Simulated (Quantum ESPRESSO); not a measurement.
# MgO(001), stepped through the number of layers, part 3 of 11

Wanted: a table for MgO(001) against the number of layers, and what can be fitted to it.

Quantum ESPRESSO 7.5; plane-wave DFT, PBE, GBRV ultrasoft pseudopotentials.

So far. Step 2 (Variable-cell relaxation of the reference):  The last row is no step: it is a fresh SCF in the final cell with a new plane-wave basis, +0 meV from the row before.

## 4. Relaxation with pw.x, 3 layers

What the set-up leaves free in this member is relaxed.

System of this step: MgO(001), 3 layers. The cell holds 6 atoms: 3 Mg and 3 O. Cell: a = 3.007 Å, b = 3.007 Å, c = 20.227 Å, α = 90.0°, β = 90.0°, γ = 90.0°. It derives from MgO. Vacuum lies along c.

Contents of m0.relax.in:

```
&control
  prefix = 'm0.relax'
  outdir = './out'
  pseudo_dir = './pseudo'
  nstep = 90
  forc_conv_thr = 6e-05
  calculation = 'relax'
  etot_conv_thr = 1e-07
/
&system
  ibrav = 0
  nat = 6
  ntyp = 2
  ecutwfc = 40
  ecutrho = 200
  occupations = 'fixed'
/
&electrons
  conv_thr = 1e-10
  mixing_beta = 0.4
  electron_maxstep = 120
/
&ions
/
ATOMIC_SPECIES
  Mg  24.3050  mg_pbe_v1.4.uspp.F.UPF
  O   15.9990  o_pbe_v1.2.uspp.F.UPF
CELL_PARAMETERS angstrom
  3.00734847000000 0.00000000000000 0.00000000000000
  0.00000000000000 3.00734847000000 0.00000000000000
  0.00000000000000 0.00000000000000 20.22678107146949
ATOMIC_POSITIONS crystal
  Mg  0.000000000000 0.000000000000 0.394866732478
  O   0.500000000000 0.500000000000 0.394866732478
  Mg  0.500000000000 0.500000000000 0.500000000000
  O   0.000000000000 0.000000000000 0.500000000000
  Mg  0.000000000000 0.000000000000 0.605133267522
  O   0.500000000000 0.500000000000 0.605133267522
K_POINTS automatic
  6 6 1 0 0 0
```

On the command line:

```console
> OMP_NUM_THREADS=1 mpirun -n 8 pw.x -nk 2 -in m0.relax.in > m0.relax.out
```

What it wrote:

```text
[banner, memory and clock lines left out]
Program PWSCF v.7.5 starts

          URL

     Message from routine setup:
     using ibrav=0 with symmetry is DISCOURAGED, use correct ibrav instead

     bravais-lattice index     =            0
     lattice parameter (alat)  =       5.6831  a.u.
     unit-cell volume          =    1234.4994 (a.u.)^3
     number of atoms/cell      =            6
     number of atomic types    =            2
     number of electrons       =        48.00
     number of Kohn-Sham states=           24
     kinetic-energy cutoff     =      40.0000  Ry
     charge density cutoff     =     200.0000  Ry
     scf convergence threshold =      1.0E-10
     mixing beta               =       0.4000
     number of iterations used =            8  plain     mixing
     energy convergence thresh.=      1.0E-07
     force convergence thresh. =      6.0E-05
     Exchange-correlation= SLA  PW   PBE  PBE
                           (   1   4   3   4   0   0   0)
     nstep                     =           90

     celldm(1)=   5.683065  celldm(2)=   0.000000  celldm(3)=   0.000000
     celldm(4)=   0.000000  celldm(5)=   0.000000  celldm(6)=   0.000000

     crystal axes: (cart. coord. in units of alat)
               a(1) = (   1.000000   0.000000   0.000000 )
               a(2) = (   0.000000   1.000000   0.000000 )
               a(3) = (   0.000000   0.000000   6.725786 )

     reciprocal axes: (cart. coord. in units 2 pi/alat)
               b(1) = (  1.000000  0.000000  0.000000 )
               b(2) = (  0.000000  1.000000  0.000000 )
               b(3) = (  0.000000  0.000000  0.148682 )

     PseudoPot. # 1 for Mg read from file:
     ./pseudo/mg_pbe_v1.4.uspp.F.UPF
     Pseudo is Ultrasoft, Zval = 10.0
     Generated by new atomic code, or converted to UPF format
     Using radial grid of  821 points,  7 beta functions with:
                l(1) =   0
                l(2) =   0
                l(3) =   0
                l(4) =   1
                l(5) =   1
                l(6) =   2
                l(7) =   2
     Q(r) pseudized with  8 coefficients,  rinner =    1.200   1.200   1.200
                                                       1.200   1.200

     PseudoPot. # 2 for O  read from file:
     ./pseudo/o_pbe_v1.2.uspp.F.UPF
     Pseudo is Ultrasoft + core correction, Zval =  6.0
     Generated by new atomic code, or converted to UPF format
     Using radial grid of  737 points,  5 beta functions with:
                l(1) =   0
                l(2) =   0
                l(3) =   1
                l(4) =   1
                l(5) =   2
     Q(r) pseudized with  8 coefficients,  rinner =    0.900   0.900   0.900
                                                       0.900   0.900

     atomic species   valence    mass     pseudopotential
     Mg               10.00    24.30500     Mg( 1.00)
     O                 6.00    15.99900     O ( 1.00)

     16 Sym. Ops., with inversion, found

   Cartesian axes

     site n.     atom                  positions (alat units)
         1        Mg     tau(   1) = (   0.0000000   0.0000000   2.6557890  )
         2        O      tau(   2) = (   0.5000000   0.5000000   2.6557890  )
         3        Mg     tau(   3) = (   0.5000000   0.5000000   3.3628928  )
         4        O      tau(   4) = (   0.0000000   0.0000000   3.3628928  )
         5        Mg     tau(   5) = (   0.0000000   0.0000000   4.0699966  )
         6        O      tau(   6) = (   0.5000000   0.5000000   4.0699966  )

     number of k points=    10
                       cart. coord. in units 2pi/alat
        k(    1) = (   0.0000000   0.0000000   0.0000000), wk =   0.0555556
        k(    2) = (   0.0000000   0.1666667   0.0000000), wk =   0.2222222
        k(    3) = (   0.0000000   0.3333333   0.0000000), wk =   0.2222222
        k(    4) = (   0.0000000  -0.5000000   0.0000000), wk =   0.1111111
        k(    5) = (   0.1666667   0.1666667   0.0000000), wk =   0.2222222
        k(    6) = (   0.1666667   0.3333333   0.0000000), wk =   0.4444444
        k(    7) = (   0.1666667  -0.5000000   0.0000000), wk =   0.2222222
        k(    8) = (   0.3333333   0.3333333   0.0000000), wk =   0.2222222
        k(    9) = (   0.3333333  -0.5000000   0.0000000), wk =   0.2222222
        k(   10) = (  -0.5000000  -0.5000000   0.0000000), wk =   0.0555556

     Dense  grid:    58881 G-vectors     FFT dimensions: (  25,  25, 180)

     Smooth grid:    42333 G-vectors     FFT dimensions: (  24,  24, 160)

     Check: negative core charge=   -0.000001

     Initial potential from superposition of free atoms

     starting charge      47.0993, renormalised to      48.0000

     negative rho (up, down):  5.701E-04 0.000E+00
     Starting wfcs are   27 randomized atomic wfcs

     per-process dynamical memory:    28.6 Mb

     Self-consistent Calculation

     iteration #  1     ecut=    40.00 Ry     beta= 0.40
     Davidson diagonalization with overlap
     ethr =  1.00E-02,  avg # of iterations =  2.0

     negative rho (up, down):  3.855E-04 0.000E+00

     total energy              =    -473.19539965 Ry
     estimated scf accuracy    <       1.46747738 Ry

     iteration #  2     ecut=    40.00 Ry     beta= 0.40
     Davidson diagonalization with overlap
     ethr =  3.06E-03,  avg # of iterations =  2.3

     negative rho (up, down):  3.084E-04 0.000E+00

     total energy              =    -473.54671589 Ry
     estimated scf accuracy    <       0.12583506 Ry

     iteration #  3     ecut=    40.00 Ry     beta= 0.40
     Davidson diagonalization with overlap
     ethr =  2.62E-04,  avg # of iterations =  1.8

     negative rho (up, down):  3.042E-04 0.000E+00

     total energy              =    -473.54092585 Ry
     estimated scf accuracy    <       0.02970141 Ry

     iteration #  4     ecut=    40.00 Ry     beta= 0.40
     Davidson diagonalization with overlap
     ethr =  6.19E-05,  avg # of iterations =  2.4

     negative rho (up, down):  2.886E-04 0.000E+00

     total energy              =    -473.54368314 Ry
     estimated scf accuracy    <       0.00865751 Ry

     iteration #  5     ecut=    40.00 Ry     beta= 0.40
     Davidson diagonalization with overlap
     ethr =  1.80E-05,  avg # of iterations =  2.3

     negative rho (up, down):  2.675E-04 0.000E+00

     total energy              =    -473.54544601 Ry
     estimated scf accuracy    <       0.00027773 Ry

     iteration #  6     ecut=    40.00 Ry     beta= 0.40
     Davidson diagonalization with overlap
     ethr =  5.79E-07,  avg # of iterations =  2.0

     negative rho (up, down):  2.528E-04 0.000E+00

[...]
estimated scf accuracy    <          5.5E-13 Ry

     The total energy is the sum of the following terms:
     one-electron contribution =   -3049.93401597 Ry
     hartree contribution      =    1523.37367453 Ry
     xc contribution           =     -73.17286555 Ry
     ewald contribution        =    1126.18625476 Ry

     convergence has been achieved in   7 iterations

     negative rho (up, down):  2.559E-04 0.000E+00

     Forces acting on atoms (cartesian axes, Ry/au):

     atom    1 type  1   force =     0.00000000    0.00000000    0.00000048
     atom    2 type  2   force =     0.00000000    0.00000000   -0.00000054
     atom    3 type  1   force =     0.00000000    0.00000000    0.00000000
     atom    4 type  2   force =     0.00000000    0.00000000    0.00000000
     atom    5 type  1   force =     0.00000000    0.00000000   -0.00000048
     atom    6 type  2   force =     0.00000000    0.00000000    0.00000054

     Total force =     0.000001     Total SCF correction =     0.000002
     SCF correction compared to forces is large: reduce conv_thr to get better values
     Energy error            =      1.1E-07 Ry
     Gradient error          =      5.4E-07 Ry/Bohr

     number of scf cycles    =  10
     number of bfgs steps    =   9

     energy             old  =    -473.5469521173 Ry
     energy             new  =    -473.5469522272 Ry

     CASE: energy            _new < energy            _old

     small trust_radius: resetting bfgs history

     new trust radius        =       0.0000005378 bohr
     new conv_thr            =            1.0E-12 Ry

ATOMIC_POSITIONS (crystal)
Mg               0.0000000000        0.0000000000        0.3958773790
O                0.5000000000        0.5000000000        0.3935295949
Mg               0.5000000000        0.5000000000        0.5000000000
O                0.0000000000        0.0000000000        0.5000000000
Mg               0.0000000000        0.0000000000        0.6041226210
O                0.5000000000        0.5000000000        0.6064704051

     XML data file
     NEW-OLD atomic charge density approx. for the potential

     Check: negative core charge=   -0.000001

     negative rho (up, down):  2.559E-04 0.000E+00

     per-process dynamical memory:    48.1 Mb

     Self-consistent Calculation

     iteration #  1     ecut=    40.00 Ry     beta= 0.40
     Davidson diagonalization with overlap
     ethr =  1.00E-06,  avg # of iterations =  1.0

     Threshold (ethr) on eigenvalues was too large:
     Diagonalizing with lowered threshold

     Davidson diagonalization with overlap
     ethr =  1.00E-13,  avg # of iterations =  1.0

     negative rho (up, down):  2.559E-04 0.000E+00

     total energy              =    -473.54695223 Ry
     estimated scf accuracy    <          1.1E-12 Ry

     iteration #  2     ecut=    40.00 Ry     beta= 0.40
     Davidson diagonalization with overlap
     ethr =  1.00E-13,  avg # of iterations =  1.0

     negative rho (up, down):  2.559E-04 0.000E+00

     End of self-consistent calculation

          k = 0.0000 0.0000 0.0000 (  5249 PWs)   bands (ev):

   -73.9799 -73.9799 -73.6070 -40.8215 -40.8213 -40.7056 -40.7056 -40.7053
   -40.7053 -40.3821 -40.3739 -40.3739 -17.9427 -17.0679 -16.7550  -4.5285
    -3.0309  -2.2378  -2.2378  -1.8769  -1.5235  -1.5235  -1.2210  -1.2210

          k = 0.0000 0.1667 0.0000 (  5263 PWs)   bands (ev):

   -73.9793 -73.9793 -73.6063 -40.8208 -40.8204 -40.7154 -40.7153 -40.7043
   -40.7041 -40.3839 -40.3811 -40.3727 -17.7795 -16.9460 -16.6925  -4.4311
    -3.5677  -2.6053  -2.4606  -2.1723  -1.9997  -1.5022  -1.4503  -1.2573

          k = 0.0000 0.3333 0.0000 (  5294 PWs)   bands (ev):

   -73.9781 -73.9781 -73.6051 -40.8198 -40.8181 -40.7355 -40.7346 -40.7018
   -40.7017 -40.4038 -40.3792 -40.3703 -17.4000 -16.6864 -16.5966  -4.7150
    -4.6718  -3.7544  -2.9714  -2.0132  -1.8544  -1.6853  -1.4588  -1.3579

          k = 0.0000-0.5000 0.0000 (  5304 PWs)   bands (ev):

   -73.9775 -73.9775 -73.6045 -40.8193 -40.8170 -40.7455 -40.7442 -40.7005
   -40.7005 -40.4136 -40.3783 -40.3691 -17.1592 -16.5866 -16.5474  -5.1572
    -5.1156  -4.3715  -2.3805  -2.2618  -1.9044  -1.6614  -1.4373  -1.4367

          k = 0.1667 0.1667 0.0000 (  5288 PWs)   bands (ev):

   -73.9787 -73.9787 -73.6057 -40.8201 -40.8194 -40.7148 -40.7143 -40.7135
   -40.7131 -40.3831 -40.3820 -40.3803 -17.6328 -16.8364 -16.6341  -4.3259
    -3.6129  -3.0263  -2.6230  -2.5102  -2.1733  -1.8503  -1.6940  -1.3519

          k = 0.1667 0.3333 0.0000 (  5268 PWs)   bands (ev):

   -73.9775 -73.9775 -73.6045 -40.8188 -40.8173 -40.7336 -40.7330 -40.7111
   -40.7110 -40.4021 -40.3798 -40.3786 -17.2973 -16.6043 -16.5391  -4.5084
    -4.5081  -3.7927  -2.8593  -2.7033  -2.1784  -1.9212  -1.6418  -1.6334

          k = 0.1667-0.5000 0.0000 (  5286 PWs)   bands (ev):

   -73.9769 -73.9769 -73.6039 -40.8182 -40.8162 -40.7433 -40.7424 -40.7097
   -40.7095 -40.4118 -40.3784 -40.3778 -17.0922 -16.5176 -16.4809  -4.9860
    -4.8546  -4.3094  -2.3903  -2.3899  -2.1365  -2.1141  -2.0762  -1.5271

          k = 0.3333 0.3333 0.0000 (  5268 PWs)   bands (ev):

   -73.9763 -73.9763 -73.6032 -40.8169 -40.8156 -40.7304 -40.7301 -40.7293
   -40.7287 -40.3992 -40.3981 -40.3775 -17.0749 -16.4323 -16.4264  -4.4170
    -4.2325  -4.1180  -3.2134  -3.1820  -2.5203  -2.4837  -1.7442  -1.6405

          k = 0.3333-0.5000 0.0000 (  5264 PWs)   bands (ev):

   -73.9757 -73.9757 -73.6026 -40.8159 -40.8147 -40.7390 -40.7388 -40.7281
   -40.7276 -40.4080 -40.3969 -40.3769 -16.9522 -16.3733 -16.3418  -4.7258
    -4.4720  -4.1887  -3.1792  -2.8480  -2.7833  -2.5426  -1.8021  -1.6754

          k =-0.5000-0.5000 0.0000 (  5280 PWs)   bands (ev):

   -73.9751 -73.9751 -73.6020 -40.8148 -40.8140 -40.7372 -40.7372 -40.7366
   -40.7366 -40.4062 -40.4062 -40.3764 -16.8790 -16.2978 -16.2690  -4.7221
    -4.7221  -3.6479  -3.6479  -2.8250  -2.8250  -2.8241  -1.8563  -1.6300

     highest occupied level (ev):    -1.2210

!    total energy              =    -473.54695223 Ry
     estimated scf accuracy    <          1.9E-14 Ry

     The total energy is the sum of the following terms:
     one-electron contribution =   -3049.93406155 Ry
     hartree contribution      =    1523.37369553 Ry
     xc contribution           =     -73.17286601 Ry
     ewald contribution        =    1126.18627980 Ry

     convergence has been achieved in   2 iterations

     negative rho (up, down):  2.559E-04 0.000E+00

     Forces acting on atoms (cartesian axes, Ry/au):

     atom    1 type  1   force =     0.00000000    0.00000000    0.00000098
     atom    2 type  2   force =     0.00000000    0.00000000   -0.00000019
     atom    3 type  1   force =     0.00000000    0.00000000    0.00000000
     atom    4 type  2   force =     0.00000000    0.00000000    0.00000000
     atom    5 type  1   force =     0.00000000    0.00000000   -0.00000098
     atom    6 type  2   force =     0.00000000    0.00000000    0.00000019

     Total force =     0.000001     Total SCF correction =     0.000001
     SCF correction compared to forces is large: reduce conv_thr to get better values
     Energy error            =      9.5E-11 Ry
     Gradient error          =      9.8E-07 Ry/Bohr

     bfgs converged in  11 scf cycles and  10 bfgs steps
     (criteria: energy <  1.0E-07 Ry, force <  6.0E-05 Ry/Bohr)

     End of BFGS Geometry Optimization

     Final energy             =    -473.5469522271 Ry

     File ./out/m0.relax.bfgs deleted, as requested
Begin final coordinates

ATOMIC_POSITIONS (crystal)
Mg               0.0000000000        0.0000000000        0.3958773790
O                0.5000000000        0.5000000000        0.3935295949
Mg               0.5000000000        0.5000000000        0.5000000000
O                0.0000000000        0.0000000000        0.5000000000
Mg               0.0000000000        0.0000000000        0.6041226210
O                0.5000000000        0.5000000000        0.6064704051
End final coordinates

     XML data file, charge density, pseudopotentials, collected wavefunctions

                                        0.00s GPU  (    1570 calls)
```

Elapsed: 35 s, on 8 MPI ranks of Arm Neoverse V1, shared host; peak memory 0.63 GiB; 4.6 min of CPU time.

The steps of the relaxation:

| step | energy less that of the first step (eV) | largest force (eV/Å) |
| --- | --- | --- |
| 1 | 0.0000 | 0.4519 |
| 2 | -0.0130 | 0.2810 |
| 3 | -0.0202 | 0.0961 |
| 4 | -0.0210 | 0.0095 |
| 5 | -0.0210 | 0.0089 |
| 6 | -0.0210 | 0.0082 |
| 7 | -0.0210 | 0.0068 |
| 8 | -0.0210 | 0.0049 |
| 9 | -0.0210 | 0.0018 |
| 10 | -0.0210 | 0.0000 |
| 11 | -0.0210 | 0.0000 |

The atoms that moved most (Å):

| atom | dx | dy | dz | length |
| --- | --- | --- | --- | --- |
| O2 | 0.000 | 0.000 | -0.027 | 0.027 |
| O6 | 0.000 | 0.000 | 0.027 | 0.027 |
| Mg5 | 0.000 | 0.000 | -0.020 | 0.020 |
| Mg1 | 0.000 | 0.000 | 0.020 | 0.020 |

The relaxed structure:

```cif
data_structure
_symmetry_space_group_name_H-M 'P 1'
_symmetry_Int_Tables_number 1
_cell_length_a 3.0073
_cell_length_b 3.0073
_cell_length_c 20.2268
_cell_angle_alpha 90.000
_cell_angle_beta 90.000
_cell_angle_gamma 90.000
_cell_volume 182.93
loop_
_atom_site_label
_atom_site_type_symbol
_atom_site_fract_x
_atom_site_fract_y
_atom_site_fract_z
_atom_site_occupancy
Mg1 Mg 0.00000 0.00000 0.39588 1
O2 O 0.50000 0.50000 0.39353 1
Mg3 Mg 0.50000 0.50000 0.50000 1
O4 O 0.00000 0.00000 0.50000 1
Mg5 Mg 0.00000 0.00000 0.60412 1
O6 O 0.50000 0.50000 0.60647 1
```

The relaxation lowers the energy by 4 meV an atom.

Read from the output:

| Item | Value |
| --- | --- |
| free energy | -6442.9345 eV |
| valence top, on the run's zero | -1.221 eV |

(Continued in part 4 of 11.)

[Logs are printed without paths, hosts, clocks, repeated set-up lines and the standing remarks that a program may print on its own settings, such as how far it seeks lower states.]

[Hosts, paths, dates, database ids (printed as entryN), source tags and the programs' standing remarks are cut or masked in the printed files.]

[Maps of the electrostatic potential energy from the unnamed code leave out the sawtooth potential of an applied field or a dipole correction, so their vacuum need not be flat; planar profiles and work functions include it.]
